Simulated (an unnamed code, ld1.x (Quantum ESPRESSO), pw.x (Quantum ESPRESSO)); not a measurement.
## Equation-of-state test of one ultrasoft potential (Nb (Z = 41))

```json
{
  "Element": "Nb",
  "Generator": "ld1.x (Quantum ESPRESSO) 7.5",
  "Type": "ultrasoft",
  "Functional": "LDA (PW92)",
  "Relativity": "scalar-relativistic",
  "Frozen core": "[Ar] 3d10",
  "Valence charge": "13",
  "Reference configuration": "4s2 4p6 4d4 5s0 5p0 (charge +1)",
  "Partial waves": "4s (bound): rcut 1.50, rcutus 1.70 bohr; 5s (bound, empty): rcut 1.50, rcutus 1.70 bohr; 4p (bound): rcut 1.70, rcutus 1.95 bohr; 5p (bound, empty): rcut 1.70, rcutus 1.95 bohr; 4d (bound): rcut 2.40, rcutus 2.55 bohr; 4d channel at 1.45 Ry: rcut 2.40, rcutus 2.55 bohr",
  "Local potential": "all-electron potential smoothed inside 1.70 bohr (lloc = -1)",
  "Core correction": "a·sin(br)/r model core inside 0.85 bohr",
  "Augmentation charge": "PSQ, inside the norm-conserving radii"
}
```

Atomic tests: configuration tests: test run stopped at test 1 of 9 (negative rho); lowest eigenvalue of the overlap operator: -15.60 (s channel); it is negative, so in a basis up to 400 Ry S is not positive definite; density cutoff estimated by the generator: 156 Ry.

Crystal test: sc Nb in pw.x 7.5, no spin, 12³ k-points, Fermi–Dirac smearing 0.01 Ry, cutoffs 40/320 Ry. The lattice is a test structure that the element need not adopt, and mesh and smearing are coarse.

pw.x input:

```
&control
  calculation='scf', prefix='x', pseudo_dir='./', outdir='./tmp', tstress=.true., disk_io='none'
/
&system
  ibrav=0, nat=1, ntyp=1, ecutwfc=40, ecutrho=320, nbnd=14,
  occupations='smearing', smearing='fd', degauss=0.01
/
&electrons
  conv_thr=1e-09, mixing_beta=0.4, electron_maxstep=70
/
ATOMIC_SPECIES
Nb 1.0 Nb.UPF
CELL_PARAMETERS angstrom
  2.65735467 0.00000000 0.00000000
  0.00000000 2.65735467 0.00000000
  0.00000000 0.00000000 2.65735467
ATOMIC_POSITIONS crystal
Nb 0.0000 0.0000 0.0000
K_POINTS automatic
12 12 12 0 0 0
```

```bash
pw.x < Nb.scf.in > Nb.scf.out
```

How does the run end?

Failed (cdiaghg: S matrix not positive definite). The atomic test gives a lowest overlap eigenvalue of -15.60 in the s channel. The ghost test of this file was not conclusive. Its overlap operator is not positive definite. Atomic configuration tests: test run stopped at test 1 of 9 (negative rho). The log shows:

```
Message from routine setup:
     using ibrav=0 with symmetry is DISCOURAGED, use correct ibrav instead
     lattice parameter (alat)  =       5.0217  a.u.
     unit-cell volume          =     126.6325 (a.u.)^3
     number of electrons       =        13.00
     number of Kohn-Sham states=           14
     kinetic-energy cutoff     =      40.0000  Ry
     charge density cutoff     =     320.0000  Ry
     scf convergence threshold =      1.0E-09
     Exchange-correlation= PW
     number of k points=    84  Fermi-Dirac smearing, width (Ry)=  0.0100
     Error in routine cdiaghg (28):
     S matrix not positive definite
```
